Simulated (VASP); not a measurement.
# VASP inputs for RbCl (strained rocksalt)

INCAR

```
LREAL = .FALSE.
ISMEAR = 0
NSW = 0
ALGO = Normal
LASPH = .TRUE.
ENCUT = 520
LCHARG = .FALSE.
LWAVE = .FALSE.
SIGMA = 0.01
ISIF = 2
METAGGA = R2SCAN
IBRION = -1
EDIFF = 1E-7
NELM = 120
NBANDS = 15
PREC = Accurate
```

KPOINTS

```
KPOINTS created by Atomic Simulation Environment
0
Gamma
6 6 6
0 0 0
```

KPOINTS_OPT

```
special points
6
Reciprocal
0.0000000000 0.0000000000 0.0000000000 1
0.5000000000 0.0000000000 0.5000000000 1
0.6250000000 0.2500000000 0.6250000000 1
0.3750000000 0.3750000000 0.7500000000 1
0.5000000000 0.5000000000 0.5000000000 1
0.5000000000 0.2500000000 0.7500000000 1
```

POSCAR

```
Rb Cl
 1.0000000000000000
     0.0000000000000000    3.3058128186000002    3.4711034595000001
     3.3058128186000002    0.0000000000000000    3.4711034595000001
     3.3058128186000002    3.3058128186000002    0.0000000000000000
 Rb  Cl
   1   1
Cartesian
  0.0000000000000000  0.0000000000000000  0.0000000000000000
  3.3058128185999998  3.3058128185999998  3.4711034594999997
```

VASP ran with the recommended PBE PAW datasets (16 valence electrons in the cell).

Problem. Estimate the main results of this run.

Solution. gap between bands v and c 5.38 eV; least direct gap 5.38 eV; pressure -0.6 GPa.

Band v is the last that the valence electrons fill when counted band by band, and c is the next. Levels in eV from the top of v:

```json
{"point": "Γ", "v−1": "0.00", "v": "0.00", "c": "5.38", "c+1": "8.37"}
{"point": "X", "v−1": "-0.15", "v": "-0.12", "c": "6.67", "c+1": "8.62"}
{"point": "K", "v−1": "-0.35", "v": "-0.20", "c": "7.46", "c+1": "8.93"}
{"point": "L", "v−1": "-0.31", "v": "-0.30", "c": "7.99", "c+1": "8.28"}
{"point": "W", "v−1": "-0.30", "v": "-0.23", "c": "8.04", "c+1": "8.16"}
```

The r2SCAN single point behind this (2 atoms in its input) took 92 s of wall time on one MPI rank of Intel Xeon Platinum 8488C. The command was `mpirun -np 1 vasp_std`. The host was shared with other jobs, which can slow a run.
